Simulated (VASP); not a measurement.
Wanted: the native input for a VASP 6.6.1 run.

| Property | Result |
| --- | --- |
| Task | single point |
| Functional | r2SCAN |
| Potentials or basis | VASP PAW PBE potentials, release 64 (Ti_sv, Te) |
| Cutoff | 520 eV |
| k mesh | 10 × 10 × 10 |
| Occupations | fermi-dirac, width 0.03 eV |
| Spin | no spin polarisation |
| Dipole correction | no |
| Further INCAR settings | ALGO = Normal; EDIFF = 1e-06; NBANDS = 16 |

The system is TiTe.

```
CELL_PARAMETERS angstrom
0.00000 3.12512 3.12512
3.12512 0.00000 3.12512
3.12512 3.12512 0.00000
ATOMIC_POSITIONS crystal
Ti 0.00000 0.00000 0.00000
Te 0.25000 0.25000 0.25000
```

The cell comes from a database or a generator and needn't be the stable form of this composition.

One way to write it, as run:

POSCAR

```
TiTe
1.0
    0.0000000000      3.1251196783      3.1251196783
    3.1251196783      0.0000000000      3.1251196783
    3.1251196783      3.1251196783      0.0000000000
Ti Te
1 1
Direct
    0.0000000000      0.0000000000      0.0000000000
    0.2500000000      0.2500000000      0.2500000000
```

INCAR.step1

```
SYSTEM = TiTe
PREC = Accurate ; ENCUT = 520
ISMEAR = -1 ; SIGMA = 0.03
LREAL = .False. ; LASPH = .True.
NELM = 100 ; NBANDS = 16
GGA = PE ; ALGO = Normal
EDIFF = 1E-4 ; LWAVE = .True.
LCHARG = .False.
```

INCAR.step2

```
SYSTEM = TiTe
PREC = Accurate ; ENCUT = 520
EDIFF = 1E-6 ; ISMEAR = -1
SIGMA = 0.03 ; LREAL = .False.
LASPH = .True. ; NELM = 100
ALGO = Normal ; ISIF = 2
LWAVE = .False. ; LCHARG = .False.
METAGGA = R2SCAN ; LMIXTAU = .True.
NBANDS = 16 ; ISTART = 1
```

KPOINTS

```
regular mesh
0
Gamma
  10 10 10
  0 0 0
```

Potentials or basis: VASP PAW PBE potentials, release 64 (Ti_sv, Te).

Launch:

```console
$ cat potpaw_PBE.64/Ti_sv/POTCAR potpaw_PBE.64/Te/POTCAR > POTCAR
$ cp INCAR.step1 INCAR
$ mpirun -np 1 vasp_std > vasp.out
$ cp INCAR.step2 INCAR
$ mpirun -np 1 vasp_std > vasp.out
```

It gave:

```
Pressure               : -0.6 GPa
Band gap on the k mesh : none (metal or under the smearing width)
```

Caveat: the PAW data sets were made with another functional, which shifts forces and pressure a little.

It took 2.4 min on 1 thread of AMD EPYC 9R45 96-Core Processor (Zen 5), on a shared host, peak memory 0.21 GiB.
